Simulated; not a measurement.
Method: DFT PBE, scalar-relativistic, plane waves, PAW. Cutoff 420 eV, Γ-centred meshes of about 0.25 Å⁻¹ or finer for metals and 0.3 Å⁻¹ for insulators (2π included), Gaussian smearing. No spin polarisation.

All energies are static (0 K, no zero-point motion).

Compare these two cells of Ti₃SiPd, each relaxed at this level.

A.

```cif
data_structure
_symmetry_space_group_name_H-M 'P4mm'
_symmetry_Int_Tables_number 99
_cell_length_a 4.5018
_cell_length_b 4.5018
_cell_length_c 4.9145
_cell_angle_alpha 90.000
_cell_angle_beta 90.000
_cell_angle_gamma 90.000
_cell_volume 99.60
loop_
_atom_site_label
_atom_site_type_symbol
_atom_site_symmetry_multiplicity
_atom_site_Wyckoff_symbol
_atom_site_fract_x
_atom_site_fract_y
_atom_site_fract_z
_atom_site_occupancy
Ti1 Ti 2 c 0.50000 0.00000 0.37855 1
Ti2 Ti 1 b 0.50000 0.50000 0.71795 1
Si1 Si 1 b 0.50000 0.50000 0.20933 1
Pd1 Pd 1 a 0.00000 0.00000 0.70630 1
```

B.

```cif
data_structure
_symmetry_space_group_name_H-M 'P4/mmm'
_symmetry_Int_Tables_number 123
_cell_length_a 3.4966
_cell_length_b 3.4966
_cell_length_c 7.4322
_cell_angle_alpha 90.000
_cell_angle_beta 90.000
_cell_angle_gamma 90.000
_cell_volume 90.87
loop_
_atom_site_label
_atom_site_type_symbol
_atom_site_symmetry_multiplicity
_atom_site_Wyckoff_symbol
_atom_site_fract_x
_atom_site_fract_y
_atom_site_fract_z
_atom_site_occupancy
Ti1 Ti 2 h 0.50000 0.50000 0.33619 1
Ti2 Ti 1 a 0.00000 0.00000 0.00000 1
Si1 Si 1 b 0.00000 0.00000 0.50000 1
Pd1 Pd 1 c 0.50000 0.50000 0.00000 1
```

**Question.** Which form is favoured at zero pressure, and by what margin per atom?

**Answer.** B is lower, by 149 meV/atom. A has space group P4mm (No. 99), 19.9 Å³/atom and no gap on its mesh; B has space group P4/mmm (No. 123), 18.2 Å³/atom and no gap. Counting Pd or Ti atoms around Si (for each partner element, those within 1.25 times its shortest distance or 1.15 times the sum of covalent radii, where it is the nearest in units of that sum or under 1.3), A has Si 6 and B has Si 8. The denser one is the lower, and pressure would at first widen the difference. Both come from trial cells of a structure search, whose lowest cell (Cmmm, 16.2 Å³/atom) lies 0.53 eV/atom below the lower of the two.

Trial moments fell under 0.15 μB along the way in P4mm and P4/mmm; another start might hold them. Cells relaxed within their symmetry can be saddle points. Some candidate types were left out of the draw beforehand, so a known form may be missing.

Wall-clock times, where recorded: PBE single point (2 runs, 5 atoms), 59 s to 1.7 min each; PBE cell relaxation (3 runs, 5 to 10 atoms), 1.8 to 13 min each. They ran on one thread of AMD EPYC (Zen 3). Launch command: `dft run input.yaml --threads 1 --pin off --max-ram 2560MiB --backend cpu --events-out ev --progress --plain --runs-dir out`. The times give a sense of scale, and aren't a controlled comparison. The hosts were shared, and the program was a development build.
